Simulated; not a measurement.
**Calculated ²⁵Mg NMR of the central transition for MgH2Se2O8**

Cell: a computed structure from the Materials Project (it need not be an observed phase), ions relaxed with PBE at fixed cell.

Space group P2_1/c (No. 14); a = 5.2122, b = 8.6906, c = 8.5727 Å, β = 118.47°.

| site | Wyckoff | site symmetry | x | y | z |
| --- | --- | --- | --- | --- | --- |
| Mg | 2a | -1 | 0.0000 | 0.0000 | 0.0000 |
| H | 4e | 1 | 0.5612 | 0.9862 | 0.3462 |
| Se | 4e | 1 | 0.3346 | 0.8186 | 0.7851 |
| O11 | 4e | 1 | 0.6899 | 0.0802 | 0.3971 |
| O13 | 4e | 1 | 0.3436 | 0.3514 | 0.5432 |
| O17 | 4e | 1 | 0.9405 | 0.3680 | 0.6837 |
| O21 | 4e | 1 | 0.6960 | 0.1366 | 0.7800 |

One atom of each set is listed.

Computed with an electronic-structure code: DFT, r2SCAN, plane waves and PAW, scalar-relativistic, 500 eV cutoff, Γ-centred 5×3×3 k-points, Fermi–Dirac smearing 0.02 eV.

²⁵Mg has I = 5/2 and Q = 199.4 mb (Pyykkö 2018); at 16.4 T its Larmor frequency is ν₀ = 42.8 MHz. Only the quadrupole interaction is simulated: positions count from each site's isotropic chemical shift, and J coupling is left out, as are shift anisotropy and dipolar coupling, which fast spinning averages.

Question: Give C_Q, η, the quadrupolar product P_Q = |C_Q|(1 + η²/3)^½, the second-order isotropic shift and the breadth of the pattern (fast magic-angle spinning) for each Mg site.

Answer: 

| site | first shell | C_Q (MHz) | η | P_Q (MHz) | δ_QIS (ppm) | breadth (kHz) |
| --- | --- | --- | --- | --- | --- | --- |
| Mg | 6 O at 2.09–2.15 Å | 3.44 | 0.28 | 3.48 | -39.7 | 3.88 |

δ_QIS = −(ν_Q²/30ν₀²)[I(I+1) − 3/4](1 + η²/3) × 10⁶ ppm with ν_Q = 3|C_Q|/[2I(2I−1)]; it falls as 1/B₀² in ppm, and the breadth as 1/B₀ in kHz.

At this cell the principal stresses reach 5 GPa in size with r2SCAN, which can matter for small gradients. The largest force is 0.7 eV/Å, so the atoms aren't at the calculated equilibrium and relaxing them would move these values.

The run behind this (26 atoms in its input) needed 1.8 min (wall time) on one thread of Arm Neoverse V2, with a peak memory of 1.5 GiB. Launch command: `dft run input.yaml --threads 1 --pin off --max-ram 3072MiB --backend cpu --events-out ev --progress --plain --runs-dir out`. The host was shared with other jobs. The program was a development build.
